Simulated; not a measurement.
This run works on a generated trial structure, not on a known crystal.

Input and command of a plane-wave DFT calculation:

```yaml
crystal:
  lattice:
    - [5.5044506287, 0.0, 0.0]
    - [-2.7522253143, 4.7669940783, 0.0]
    - [0.0, 0.0, 2.7436679516]
  atoms:
    - { symbol: Ru, position: [0.0, 0.0, 0.0], spin: -0.41 }
    - { symbol: F, position: [0.6686692745, 0.0, 0.0] }
    - { symbol: F, position: [0.0, 0.6686692745, 0.0] }
    - { symbol: F, position: [0.3313307255, 0.3313307255, 0.0] }
basis:
  ecutwfc: 420
kpoints:
  mp_grid: { grid: [12, 12, 16] }
hamiltonian:
  xc: pbe
scf:
  occupations: { method: gaussian, width: 0.1 }
output:
  forces: true
  stress: true
  eigenvalues: true
  populations: true
  write_density: true
  write_potential: true
  elf: true
  volumetric_format: npy
magnetization:
  spin_polarized: true
relax:
  adjacent_minimum: "off"
  f_tol: 0.01
  max_steps: 80
  cell: { stress_tol: 0.05 }
```

```bash
dft run input.yaml --threads 1 --pin off --max-ram 2560MiB --backend cpu --events-out ev --progress --plain --runs-dir out
```

Processor: Intel(R) Xeon(R) 6975P-C (Granite Rapids), 1 thread, on a host shared with other jobs.

Q: Estimate time, memory and problem size.

A: About 2.7 min, peak memory 0.83 GiB. It solves 23 bands at 171 k points (after reduction by symmetry) with about 1425 plane waves (on the last cell), in 37 SCF iterations over 4 ionic steps.
